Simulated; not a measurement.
# ThAu2 (AlB2-type structure)

Level of theory: DFT, LDA, scalar-relativistic, no spin polarisation; plane waves to 420 eV with PAW datasets, Γ-centred 8×8×10 mesh, 0.05 eV Gaussian smearing. The datasets are the program's generated set soft_2.

```
Th Au
1.0
     4.71505    0.00000    0.00000
    -2.35752    4.08335    0.00000
     0.00000    0.00000    3.33772
Th Au
1 2
Direct
  0.00000 0.00000 0.00000
  0.33333 0.66667 0.50000
  0.66667 0.33333 0.50000
```

The start was a prototype's sites filled with these elements; the Crystallography Open Database holds the compound in this structure.

Path: Γ–M–K–Γ–A–L–H–A | L–M | H–K, with Γ = (0.000, 0.000, 0.000), M = (0.500, 0.000, 0.000), K = (0.333, 0.333, 0.000), A = (0.000, 0.000, 0.500), L = (0.500, 0.000, 0.500), H = (0.333, 0.333, 0.500) in reciprocal vectors of the calculation's cell.

Task: Is it a metal or an insulator, and if it has a gap, where are the band edges on this path?

Result: A metal: bands cross the Fermi level.

Bands as a text map, energy in eV from the Fermi level (dashes), each leg drawn with the same width:
```
  2.86 |***********      ********   *************************** *********  
  2.57 |*********************************  ********* **********************
  2.29 |**   ************   ****  *****************************************
  2.00 |    ** *         **     ********       *** *******    *****        
  1.71 |**************************      *******           ***  ****  *  ***
  1.43 |  *                *       ***                  **   **       **   
  1.14 | *                  *   *** * *          ***   * *   **    ** *    
  0.86 |*                    ******* * *        *     * *   *        * *   
  0.57 |      ****               *    * ****** *    *  ** ***  * **  *  *  
  0.29 |     *    ********     *      *       **     **         *     *  **
  0.00 |----*-------------*-----*------*--------**-**--*-------***--*------
 -0.29 |**********         *****  *    *  *  ********      *      **       
 -0.57 |  *               **  *         ** **        *    *   *            
 -0.86 |**        *      *  **          **  *         *                *   
 -1.14 |  *        *    *  *            ****              *  *             
 -1.43 |   *              *        *      **         **   ***              
 -1.71 |    *       *  * *             *    *                           *  
 -2.00 |     *       *  *                    *      *  *    *              
 -2.29 |      ******   *            *****     **   *  ****      ***        
 -2.57 |            ***                  *************    ******   ********
 -2.86 |             * *           *************    ********        *   *  
 -3.14 |           ***  *           *                    *  * *        *   
 -3.43 |     *************        *      *****            *********  ******
 -3.71 |**********     *  ************* * *  **  ** ** ***   * ********    
 -4.00 |   ** ******    **           * *********** **** * *********  *     
 -4.29 |  ***     **** **  **   *     ***       ******       **    ** *    
 -4.57 |***  *********** *******  *   ** ********* *  **  *** ** **    ****
 -4.86 |*****       ******************* *       ******* **     **  *****  *
        Γ      M      K      Γ      A      L      H      AL       MH      K
```

Scalar-relativistic only: spin–orbit splittings of the heavy atoms' levels are missing. The relaxed cell is 4 % smaller in volume than the cell of this structure in the Crystallography Open Database (22.25 Å³/atom, 1986).

The LDA single point behind this (3 atoms in its input) needed 16 s (wall time) on 4 threads of Arm Neoverse N1, with a peak memory of 0.6 GiB. The command was `dft run input.yaml --threads 4 --pin off --max-ram 4096MiB --backend cpu --events-out ev --progress --plain --runs-dir out`. The host was shared, so the time is rough. The program was a development build.
